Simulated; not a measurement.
**What a trial cell of Pb₃Cl₂ relaxes into**

These are results of DFT PBE, scalar-relativistic, plane waves, PAW, not measurements.

The start puts Pb₃Cl₂ on the sites of a reported Mg3P2 cell (Pn-3m, No. 224), with Cl in place of P, Pb in place of Mg, at a guessed volume.

The final relaxation ran on this input, with the default PAW datasets:

```yaml
crystal:
  lattice:
    - [7.248884278, 0.0, 0.0]
    - [0.0, 7.248884278, 0.0]
    - [0.0, 0.0, 7.248884278]
  atoms:
    - { symbol: Pb, position: [0.0, 0.5, 0.5] }
    - { symbol: Pb, position: [0.0, 0.5, 0.0] }
    - { symbol: Pb, position: [0.5, 0.0, 0.5] }
    - { symbol: Pb, position: [0.0, 0.0, 0.5] }
    - { symbol: Pb, position: [0.5, 0.0, 0.0] }
    - { symbol: Pb, position: [0.5, 0.5, 0.0] }
    - { symbol: Cl, position: [0.25, 0.25, 0.25] }
    - { symbol: Cl, position: [0.25, 0.75, 0.75] }
    - { symbol: Cl, position: [0.75, 0.75, 0.25] }
    - { symbol: Cl, position: [0.75, 0.25, 0.75] }
basis:
  ecutwfc: 420
kpoints:
  mp_grid: { grid: [6, 6, 6] }
hamiltonian:
  xc: pbe
scf:
  occupations: { method: gaussian, width: 0.1 }
output:
  forces: true
  stress: true
  eigenvalues: true
relax:
  adjacent_minimum: "off"
  f_tol: 0.01
  max_steps: 80
  cell: { stress_tol: 0.05 }
```

Launched as:

```bash
dft run input.yaml --threads 1 --pin off --max-ram 2560MiB --backend cpu --events-out ev --progress --plain --runs-dir out
```

The run took 46 s on 1 thread of AMD EPYC 7B13 (Zen 3) (shared host), peak memory 0.8 GiB.

End of the output:

```
SCF converged after 4 iterations
Free energy (F): -75757.400151 eV
Harris-Foulkes:  -75757.400151 eV  (|F-HF|=1.46e-11)
Internal energy: -75757.359167 eV  (E = F + TS)
E sigma→0 (E₀):  -75757.379659 eV
Entropy (-TS):   -0.040984 eV (-4.098 meV/atom)
Fermi energy:    5.808978 eV
--- Per-component energies (eV) ---
  E_band       = -750.960517
  E_kinetic    = 2361.973824
  E_local      = -9645.582267  (includes V_loc(G=0)·N_el)
  E_nonlocal   = 2212.655361
  E_hartree    = 3787.359919
  E_xc         = -1747.753118
  E_vxc        = -1274.571443  (∫ρ·V_xc dr)
  E_paw        = -65061.072912  (= ΣΔE_a)
  E_vpaw       = -1980.156124  (= ΣTr[D̂ρ^β])
  E_aug_tail   = 0.000676  (compensation charges beyond the density's cutoff)
  E_ewald      = -7664.940649
  E_smearing   = -0.040984  (= −TS)
  E_closure    =  0.000000  (closes the sum)
  Σ components = -75757.400151   (vs F -75757.400151, Δ=0.00e0)
--- Forces (eV/Å), atoms counted from 1 ---
  atom   1  Pb     0.00000000     0.00000000     0.00000000
  atom   2  Pb     0.00000000     0.00000000     0.00000000
  atom   3  Pb     0.00000000     0.00000000     0.00000000
  atom   4  Pb     0.00000000     0.00000000     0.00000000
  atom   5  Pb     0.00000000     0.00000000     0.00000000
  atom   6  Pb     0.00000000     0.00000000     0.00000000
  atom   7  Cl     0.00000000     0.00000000     0.00000000
  atom   8  Cl     0.00000000     0.00000000     0.00000000
  atom   9  Cl     0.00000000     0.00000000     0.00000000
  atom  10  Cl     0.00000000     0.00000000     0.00000000
  max |Σ_I F_I| component: 6.94e-18 eV/Å
--- Stress (GPa, compression-positive) ---
        0.042203       0.000000       0.000000
        0.000000       0.042203       0.000000
        0.000000       0.000000       0.042203
  P = ⅓ Tr σ = 0.0422 GPa (0.422 kbar)
--- Relaxed structure (1 steps of the walk, 1 accepted, 1 SCFs on fresh bases) ---
  F+E_penalty+E_count = -75757.40015119 eV   max|allowed force component| = 1.850e-17 eV/Å   (the final SCF, on the basis selected at the relaxed cell)
  cell:  # Å, volume = 380.9022 Å³
    - [7.248884, 0.0, 0.0]
    - [0.0, 7.248884, 0.0]
    - [0.0, 0.0, 7.248884]
  atoms:
    - { symbol: Pb, position: [0.0, 0.5, 0.5] }
    - { symbol: Pb, position: [0.0, 0.5, 0.0] }
    - { symbol: Pb, position: [0.5, 0.0, 0.5] }
    - { symbol: Pb, position: [0.0, 0.0, 0.5] }
    - { symbol: Pb, position: [0.5, 0.0, 0.0] }
    - { symbol: Pb, position: [0.5, 0.5, 0.0] }
    - { symbol: Cl, position: [0.25, 0.25, 0.25] }
    - { symbol: Cl, position: [0.25, 0.75, 0.75] }
    - { symbol: Cl, position: [0.75, 0.75, 0.25] }
    - { symbol: Cl, position: [0.75, 0.25, 0.75] }
```

Absolute energies hang on the potentials; compare differences alone.

The result has space group Pn-3m (No. 224). Pb is coordinated by 4 Cl at 3.14 Å and 4 Pb at 3.62 Å; Cl has 6 Pb at 3.14 Å.

Against the elements it lies at -0.11 eV/atom. Formation energies are uncorrected and refer to the elements' standard structures at the same level (Cl₂ as a molecule).

For metals, differences of a few meV/atom aren't resolved. Spin–orbit coupling is left out.

Symmetry constrained the relaxation, so the result can be a saddle point.